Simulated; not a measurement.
Si started on a Zn site next to Zn started on an Al site in spinel ZnAl2O4, 56 atoms, charge 0

Level of theory: DFT, PBEsol, PAW, plane waves.

Command:

```sh
dft run in.yaml --threads 7 --pin off --max-ram 13300MiB --runs-dir r --events-out ev --progress --plain
```

The input less its lattice and atoms (starting moments on atoms near the defect: 1 μB in all):

```yaml
crystal:
  symmetry: { detect: false }
kpoints:
  mp_grid: { grid: [1, 1, 1], shift: [0.25, 0.25, 0.25] }
hamiltonian:
  xc: pbesol
magnetization:
  spin_polarized: true
scf:
  occupations: { method: fermi_dirac, width: 0.01 }
relax:
  f_tol: 0.03
  max_steps: 80
  escape_saddle: false
  adjacent_minimum: "off"
output:
  forces: true
  eigenvalues: true
  populations: true
```

Start:

```xyz
56
Lattice="8.0908 0.0000 0.0000 0.0000 8.0908 0.0000 0.0000 0.0000 8.0908" Properties=species:S:1:pos:R:3 pbc="T T T"
Si    7.0796    3.0466    3.0495
Al    4.0512    0.0218    0.0370
Al    6.0740    0.0150    2.0300
Al    0.0112    4.0647    0.0187
Al    2.0380    6.0727    0.0072
Al    0.0020    8.0656    4.0424
Al    4.0270    4.0220    4.0301
Al    2.0269    2.0518    4.0319
Al    2.0448    4.0474    1.9843
Al    4.0345    2.0047    2.0322
Al    6.0778    6.0614    4.0556
Al    2.0146    0.0191    6.1005
Al    6.0849    4.0107    6.0557
Al    0.0115    6.0363    2.0451
Al    0.0284    1.9960    6.0838
Al    4.0512    6.0690    6.0689
O     4.1640    0.1134    1.9416
O     5.9523    1.8893    1.9055
O     4.1282    1.8899    0.0840
O     5.9513    0.0950    0.1251
O     0.0980    4.1504    1.9144
O     1.9272    5.9847    1.9300
O     0.1168    5.9686    0.1078
O     1.9043    4.1468    0.1381
O     0.1227    0.0850    5.9505
O     1.9270    1.9353    5.9331
O     0.0922    1.9414    4.1624
O     1.9176    0.0850    4.1677
O     2.1377    2.1436    2.1056
O     3.9253    3.8976    2.1629
O     3.9393    2.1461    3.9479
O     2.1572    3.9287    3.9254
O     4.1807    4.1535    5.9810
O     5.9699    5.9717    5.9472
O     4.1786    5.9356    4.1675
O     5.9329    4.1473    4.1370
O     6.1979    6.1533    2.1559
O     7.9534    7.9557    2.1511
O     8.0008    6.1909    3.9256
O     6.1897    7.9830    3.9500
O     6.2081    2.1516    6.1973
O     7.9780    3.9369    6.1786
O     7.9431    2.1591    7.9553
O     6.2279    3.9383    7.9673
O     2.0997    6.1552    6.2086
O     3.9668    7.9735    6.1665
O     3.9564    6.1822    7.9749
O     2.1042    7.9859    7.9618
Zn    6.0146    2.0266    8.0473
Zn    3.0451    7.0892    3.0199
Zn    2.9947    3.0311    7.0731
Zn    0.9767    1.0422    0.9880
Zn    7.0577    7.0603    7.1112
Zn    5.0795    5.0548    0.9910
Zn    5.0668    1.0321    5.0803
Zn    1.0084    5.0493    5.0783
```

Steps:

| step | energy less the first (eV) | largest force component (eV/Å) |
| --- | --- | --- |
| start | 0.000 | 3.837 |
| 1 | -1.430 | 2.309 |
| 2 | -2.239 | 0.700 |
| 3 | -2.564 | 0.618 |
| 4 | -2.721 | 0.999 |
| 5 | -2.862 | 0.368 |
| 6 | -2.905 | 0.244 |
| 7 | -2.913 | 0.033 |
| 8 | -2.913 | 0.009 |

A structure on the way, about -2.24 eV from the start:

```
Si Al O Zn
1.0
     8.09081    0.00000    0.00000
     0.00000    8.09081    0.00000
     0.00000    0.00000    8.09081
Si Al O Zn
1 15 32 8
Cartesian
  7.0928 3.0484 3.0664
  4.0581 8.0900 0.0496
  6.0815 8.0772 2.0574
  0.0006 4.0531 8.0319
  2.0218 6.0704 8.0844
  0.0015 8.0421 4.0517
  4.0018 4.0454 4.0433
  2.0292 2.0267 4.0373
  2.0468 4.0263 1.9906
  4.0305 2.0140 2.0648
  6.0614 6.0798 4.0391
  2.0257 0.0144 6.0828
  6.0790 4.0335 6.0769
  8.0799 6.0746 2.0076
  8.0854 2.0286 6.0791
  4.0597 6.0710 6.0739
  4.1792 0.1203 2.0170
  6.0314 1.9853 2.1671
  4.0701 1.8697 0.2274
  5.9266 0.0059 0.2171
  0.0636 4.0967 1.9016
  1.8933 5.9192 1.9122
  0.1186 5.9596 0.1119
  1.9118 4.1563 0.0988
  0.1079 0.1358 5.9328
  1.8933 1.9521 5.9152
  0.0496 1.9333 4.0817
  1.8932 0.1436 4.1552
  2.1153 2.1125 2.1487
  3.9210 3.9219 2.1361
  3.9039 2.1421 3.9683
  2.1138 3.9313 3.9077
  4.1748 4.1516 5.9310
  5.9846 5.9343 5.9121
  4.1798 5.9348 4.1444
  5.9671 4.0932 4.0837
  6.1722 6.1615 2.1499
  7.9882 7.9613 2.1489
  7.9783 6.1559 3.9172
  6.1941 7.9536 3.9599
  6.2228 2.1719 6.0359
  8.0036 3.9630 6.1232
  0.0218 2.1910 7.9127
  6.2319 4.0662 7.9176
  2.1421 6.1904 6.1850
  3.9351 7.9823 6.2113
  3.9139 6.1664 7.9951
  2.1264 7.9637 8.0006
  6.0756 2.0299 8.0547
  2.9961 7.0504 3.0822
  3.1168 2.9920 7.1024
  0.9582 1.0108 0.9748
  7.0450 7.1265 7.0921
  5.0669 5.0273 0.9781
  5.0497 0.9884 5.0885
  1.0477 5.0987 5.0341
```

End:

```
Si Al O Zn
1.0
     8.09081    0.00000    0.00000
     0.00000    8.09081    0.00000
     0.00000    0.00000    8.09081
Si Al O Zn
1 15 32 8
Direct
  0.87494 0.37456 0.37828
  0.49975 0.99936 0.00289
  0.75090 0.99692 0.25201
  0.99877 0.49838 0.99553
  0.24901 0.74863 0.00115
  0.99829 0.99680 0.49917
  0.49719 0.49790 0.49916
  0.25287 0.25164 0.49850
  0.25412 0.49800 0.25146
  0.49730 0.25051 0.25201
  0.75203 0.75248 0.49850
  0.24930 0.00088 0.74988
  0.75326 0.49922 0.75440
  0.99839 0.75373 0.25146
  0.99960 0.25288 0.75440
  0.50126 0.74891 0.74988
  0.51846 0.01808 0.24342
  0.75041 0.25003 0.27286
  0.50021 0.23221 0.02302
  0.73260 0.99982 0.02303
  0.99489 0.49452 0.25550
  0.23046 0.73008 0.24101
  0.01376 0.73167 0.02038
  0.23206 0.51338 0.02037
  0.01154 0.01912 0.73101
  0.23210 0.23858 0.72882
  0.00065 0.25470 0.49446
  0.23013 0.01873 0.51143
  0.26211 0.26495 0.26687
  0.48789 0.48529 0.26485
  0.48519 0.26486 0.48686
  0.26382 0.48646 0.48545
  0.51950 0.51115 0.73101
  0.73897 0.73171 0.72882
  0.51912 0.72975 0.51143
  0.75510 0.50027 0.49447
  0.76534 0.76172 0.26688
  0.98568 0.98750 0.26485
  0.98685 0.76343 0.48546
  0.76525 0.98479 0.48686
  0.77065 0.27027 0.74232
  0.98887 0.48849 0.76120
  0.00153 0.26883 0.98297
  0.76921 0.50114 0.98297
  0.26463 0.76425 0.76331
  0.48561 0.98522 0.76423
  0.48307 0.76204 0.98622
  0.26243 0.98268 0.98623
  0.74834 0.24794 0.99321
  0.37463 0.87425 0.37676
  0.37417 0.37438 0.87587
  0.12700 0.12483 0.12374
  0.87477 0.87378 0.87587
  0.62521 0.62661 0.12374
  0.62424 0.12386 0.62566
  0.12752 0.62712 0.62494
```

The calculation finished and met its thresholds.

Time: 77 s of wall time on 7 threads of a Neoverse-V2 processor, on a host shared with other runs; peak host memory 1.7 GiB.

(1) How much energy did the relaxation gain, and which atom moved most?

The moment started at 1 μB and ended at 1.0 μB; no other spin state is shown. The one k point has no symmetry partners, which can distort the end along one axis.

Results:

(1) 2.91 eV in 8 steps, from a start with small random displacements; atom 18 (O) moved 0.35 Å, the median atom 0.05 Å (drift of the whole cell removed).
